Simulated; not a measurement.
The calculation used DFT PBE, scalar-relativistic, plane waves, PAW. All cells share a 420 eV cutoff and Γ-centred k meshes spaced at most about 0.3 Å⁻¹ (about 0.25 or finer for metals, 2π included). Spin is collinear in cells that carry moments; the others ran without spin or lost their moments.

Temperature and zero-point effects are left out.

Two relaxed structures of Sc3BN2:

1. (no moments)

```xyz
6
Lattice="4.8470 0.0000 0.0000 0.0000 4.8470 0.0000 0.0000 0.0000 4.2744" Properties=species:S:1:pos:R:3 pbc="T T T"
Sc    2.4235    0.0000    2.1372
Sc    0.0000    2.4235    2.1372
Sc    0.0000    0.0000    0.0000
B     0.0000    0.0000    2.1372
N     2.4235    0.0000    0.0000
N     0.0000    2.4235    0.0000
```

2. (parallel moments up to 0.5 μB)

```xyz
6
Lattice="4.1780 0.0000 0.0000 0.0000 4.1780 0.0000 0.0000 0.0000 6.2982" Properties=species:S:1:pos:R:3 pbc="T T T"
Sc    2.0890    2.0890    3.1491
Sc    0.0000    0.0000    3.1491
Sc    2.0890    2.0890    0.0000
B     0.0000    0.0000    0.0000
N     0.0000    2.0890    3.1491
N     2.0890    0.0000    3.1491
```

Question: Which form is favoured at zero pressure, and by what margin per atom?

Answer: Cell 1 is lower, by 182 meV/atom. Cell 1 has space group P4/mmm (No. 123), 16.7 Å³/atom and no gap on its mesh; cell 2 has space group P4/mmm (No. 123), 18.3 Å³/atom and no gap. Counting B or N atoms around Sc (for each partner element, those within 1.25 times its shortest distance or 1.15 times the sum of covalent radii, where it is the nearest in units of that sum or under 1.3; a plus sign parts groups by distance over the sum of covalent radii; a slash parts the counts of unlike sites), cell 1 has Sc 4/2+4 and cell 2 has Sc 4/4+2. Their magnetic states differ too. The denser one is the lower, and pressure would at first widen the difference. Both come from invented guesses. The lowest form computed isn't among them: it has space group P6/mmm (No. 191), 14.1 Å³/atom and lies 291 meV/atom below the best shown.

Another magnetic order may lie lower. Cells relaxed within their symmetry can be saddle points. Some candidate types were left out of the draw beforehand, so a known form may be missing.
